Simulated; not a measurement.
Method: DFT PBE, scalar-relativistic, plane waves, PAW. All cells share a 420 eV cutoff and Γ-centred k meshes spaced about 0.3 Å⁻¹ or finer (0.25 for metals, 2π included). No spin polarisation.

These are static total energies at zero pressure.

Two relaxed structures of Si₄N:

A.

```cif
data_structure
_symmetry_space_group_name_H-M 'P31c'
_symmetry_Int_Tables_number 159
_cell_length_a 5.7410
_cell_length_b 5.7410
_cell_length_c 4.9173
_cell_angle_alpha 90.000
_cell_angle_beta 90.000
_cell_angle_gamma 120.000
_cell_volume 140.36
loop_
_atom_site_label
_atom_site_type_symbol
_atom_site_symmetry_multiplicity
_atom_site_Wyckoff_symbol
_atom_site_fract_x
_atom_site_fract_y
_atom_site_fract_z
_atom_site_occupancy
Si1 Si 6 c 0.94671 0.70270 0.87324 1
Si2 Si 2 b 0.33333 0.66667 0.79655 1
N1 N 2 b 0.33333 0.66667 0.41795 1
```

B.

```cif
data_structure
_symmetry_space_group_name_H-M 'P-3m1'
_symmetry_Int_Tables_number 164
_cell_length_a 2.8359
_cell_length_b 2.8359
_cell_length_c 21.3218
_cell_angle_alpha 90.000
_cell_angle_beta 90.000
_cell_angle_gamma 120.000
_cell_volume 148.50
loop_
_atom_site_label
_atom_site_type_symbol
_atom_site_symmetry_multiplicity
_atom_site_Wyckoff_symbol
_atom_site_fract_x
_atom_site_fract_y
_atom_site_fract_z
_atom_site_occupancy
Si1 Si 2 d 0.33333 0.66667 0.04891 1
Si2 Si 2 d 0.33333 0.66667 0.16681 1
Si3 Si 2 c 0.00000 0.00000 0.37598 1
Si4 Si 2 c 0.00000 0.00000 0.26298 1
N1 N 2 d 0.66667 0.33333 0.40363 1
```

Problem. Which form is favoured at zero pressure, and by what margin per atom?

Solution. B is lower, by 87 meV/atom. A has space group P31c (No. 159), 14.0 Å³/atom and no gap on its mesh; B has space group P-3m1 (No. 164), 14.9 Å³/atom and no gap. Counting Si atoms around N (those within 1.25 times the shortest such distance or 1.15 times the sum of covalent radii), A has N 4 and B has N 3. A holds Si–Si bonds in all directions (shortest 2.36 Å); B holds Si–Si nets (shortest 2.41 Å). Both come from trial cells of a structure search, whose lowest cell (P-1, 15.2 Å³/atom) lies 88 meV/atom below the lower of the two.

Weakly bound directions are ill-defined at this level, which has no dispersion term (P-3m1), and this can change margins and order among such cells. Trial moments fell under 0.15 μB along the way in P31c and P-3m1; another start might hold them. With atoms moved at random, B (by 88 meV/atom) fell into a lower structure. A had no clear such test and can be a saddle point. Some candidate types were left out of the draw beforehand, so a known form may be missing.

Wall times with 10 atoms in the input, where recorded: PBE single point (4 runs), 8.2 to 33 s each; PBE cell relaxation (3 runs), 81 s to 3.3 min each. They ran on one thread of Intel Xeon Platinum 8375C (Ice Lake). Launch command: `dft run input.yaml --threads 1 --pin off --max-ram 2560MiB --backend cpu --events-out ev --progress --plain --runs-dir out`. Each time covers all that its run computed. The hosts were shared, and the program was a development build.
